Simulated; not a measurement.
## Which starts lead to the lowest Sc2Al3As3 cell?

These are results of an electronic-structure code, DFT PBE, scalar-relativistic, plane waves, PAW, not measurements. The screen uses 420 eV, coarse Γ-centred meshes (up to 0.6 Å⁻¹ on the start cell), Gaussian smearing of 0.2 eV, tolerances of 0.08 eV/Å and 0.8 GPa and 16 steps at most, with the symmetry of each start kept. No spin polarisation. Energies are free energies per atom, good to about 0.1 eV/atom between metallic cells, end volumes are rough, and groups of ends are read at 0.1 Å.

The candidates are structure types from databases with the species swapped, cells proposed by chemical analogy and random cells on Wyckoff sites, with guessed sizes.

```
 #                       made from                                    sites  V start (Å³/atom)
 1            Nb3Al2Mo3 cell (R32)                      Sc 6c; Al 9e; As 9d               19.2
 2             random sites (P4mm)          Sc 1b, 1b; Al 2c, 1b; As 1a, 2c               19.2
 3             random sites (P4mm)          Sc 1b, 1b; Al 2c, 1a; As 1b, 2c               20.6
 4  proposed by analogy (P6_3/mcm)                      Sc 4d; Al 6g; As 6g               18.5
 5           La2Tl3Pb3 cell (Pmmm)          Sc 2q; Al 1g, 1b, 1d; As 2t, 1e               18.2
 6            random sites (Pm-3m)                  Sc 1a, 1b; Al 3d; As 3c               23.3
 7           random sites (P6/mmm)              Sc 2c; Al 2e, 1b; As 1a, 2d               19.2
 8           Zr2Zn3Ga3 cell (Pmmm)          Sc 2q; Al 2t, 1d; As 1b, 1g, 1e               19.1
 9           random sites (I4/mmm)              Sc 4e; Al 4c, 2b; As 2a, 4d               20.5
10            random sites (P-6m2)      Sc 1a, 1d; Al 1e, 2h; As 1f, 1c, 1b               19.2
11          Nb2Al3Ga3 cell (P-4m2)          Sc 2g; Al 1d, 1a, 1c; As 2g, 1b               18.0
12             random sites (R-3m)                  Sc 6c; Al 3b, 6c; As 9e               21.6
13              random sites (R32)                  Sc 3b, 3a; Al 9e; As 9d               22.8
14             random sites (R-3m)                      Sc 6c; Al 9d; As 9e               20.6
15          Mn3Fe3Ge2 cell (P-6m2)                  Sc 1b, 1e; Al 3j; As 3k               16.8
16  proposed by analogy (P6_3/mcm)                      Sc 4d; Al 6g; As 6g               18.5
17               random sites (P3)                  Sc 1b, 1c; Al 3d; As 3d               23.1
18          Nb2Al3Ga3 cell (P-4m2)          Sc 2g; Al 2g, 1b; As 1d, 1a, 1c               18.0
19             random sites (Cmmm)              Sc 4h; Al 4k, 2d; As 4l, 2b               22.9
20     proposed by analogy (P-3m1)              Sc 2d; Al 2d, 1b; As 2d, 1a               18.6
21          Ti3In3Rh2 cell (P-62m)                      Sc 2c; Al 3g; As 3f               18.7
22            random sites (P-62m)                  Sc 2c; Al 3g; As 2d, 1a               22.5
23           Ca2Tl3Pb3 cell (Pmmm)          Sc 2q; Al 1d, 1e, 1g; As 2t, 1b               18.9
24      proposed by analogy (P3m1)  Sc 1a, 1a; Al 1b, 1b, 1c; As 1c, 1b, 1c               18.6
25           random sites (I4/mmm)              Sc 4c; Al 4e, 2b; As 2a, 4d               20.2
26           Pr2Tl3In3 cell (Pmmm)          Sc 2q; Al 2t, 1g; As 1e, 1d, 1b               18.1
27           Nd2In3Sn3 cell (Pmmm)          Sc 2q; Al 1e, 1d, 1b; As 2t, 1g               18.9
28    proposed by analogy (P4/mmm)              Sc 2h; Al 1a, 2e; As 2g, 1c               18.4
29           random sites (I4/mmm)              Sc 4d; Al 2a, 4e; As 2b, 4c               20.5
30           Tb2In3Sn3 cell (Pmmm)          Sc 2q; Al 2t, 1e; As 1g, 1b, 1d               18.8
31           Zr2Zn3Ga3 cell (Pmmm)          Sc 2q; Al 1b, 1g, 1e; As 2t, 1d               19.1
32           random sites (P6/mmm)                      Sc 2e; Al 3f; As 3g               19.0
```

Question: Which candidates end lowest after the short relaxation, and how do the others rank?

Answer: The lowest end has space group P-3m1 (No. 164) and 20.2 Å³/atom; only candidate 20 reaches it. The lowest start before relaxing, candidate 28, ends close behind.

| # | E start (eV/atom) | E end (eV/atom) | end group | V end (Å³/atom) | finished | same end as |
| --- | --- | --- | --- | --- | --- | --- |
| 20 | 0.16 | 0.00 | P-3m1 | 20.2 | yes | - |
| 11 | 0.20 | 0.12 | P-4m2 | 18.3 | yes | - |
| 1 | 0.34 | 0.13 | R32 | 18.9 | yes | - |
| 28 | 0.15 | 0.14 | P4/mmm | 19.3 | yes | - |
| 27 | 0.32 | 0.14 | Pmmm | 18.5 | yes | - |
| 31 | 0.27 | 0.14 | Pmmm | 18.4 | yes | 27 |
| 23 | 0.28 | 0.15 | Pmmm | 18.3 | yes | 27 |
| 5 | 0.28 | 0.15 | Pmmm | 18.3 | yes | 27 |
| 4 | 0.50 | 0.20 | P6_3/mcm | 20.5 | yes | - |
| 9 | 3.48 | 0.21 | I4/mmm | 21.1 | yes | - |
| 26 | 0.26 | 0.23 | Pmmm | 18.3 | yes | - |
| 30 | 0.26 | 0.23 | Pmmm | 18.3 | yes | 26 |
| 8 | 0.29 | 0.23 | Pmmm | 18.2 | yes | 26 |
| 13 | 1.24 | 0.24 | R-3m | 18.3 | yes | - |
| 18 | 0.30 | 0.26 | P-4m2 | 18.3 | yes | - |
| 24 | 0.39 | 0.28 | P3m1 | 19.7 | yes | - |
| 3 | 2.46 | 0.30 | P4mm | 22.3 | yes | - |
| 32 | 0.94 | 0.30 | P6/mmm | 18.8 | yes | - |
| 25 | 3.83 | 0.31 | I4/mmm | 20.7 | yes | - |
| 16 | 0.79 | 0.33 | P6_3/mcm | 19.9 | yes | - |
| 21 | 0.70 | 0.34 | P-62m | 20.8 | yes | - |
| 15 | 0.40 | 0.34 | P-6m2 | 18.5 | yes | - |
| 14 | 2.10 | 0.48 | R-3m | 19.6 | yes | - |
| 17 | 2.28 | 0.54 | P3 | 21.2 | yes | - |
| 2 | 1.89 | 0.59 | P4mm | 22.4 | yes | - |
| 6 | 0.61 | 0.59 | Pm-3m | 21.9 | yes | - |
| 12 | 2.92 | 0.61 | R-3m | 20.1 | stopped early | - |
| 22 | 0.97 | 0.61 | P-62m | 22.7 | yes | - |
| 29 | 2.12 | 0.65 | I4/mmm | 21.8 | yes | - |
| 19 | 2.09 | 0.92 | Cmmm | 26.6 | stopped early | - |
| 10 | 1.91 | 1.00 | P-6m2 | 27.5 | yes | - |
| 7 | 1.53 | 1.08 | P6/mmm | 24.7 | yes | - |

Energies count from the lowest end; groups are read at 0.1 Å. Cells stopped early, at the step cap or the time limit, are upper bounds. Ends are matched loosely, so a merged end can be a slightly distorted copy, and ends listed apart can be strained forms of one structure.

The runs shown took about 45 CPU minutes on Arm Neoverse V1, a shared host. Some candidate types were left out of the draw beforehand, so a known form may be missing.
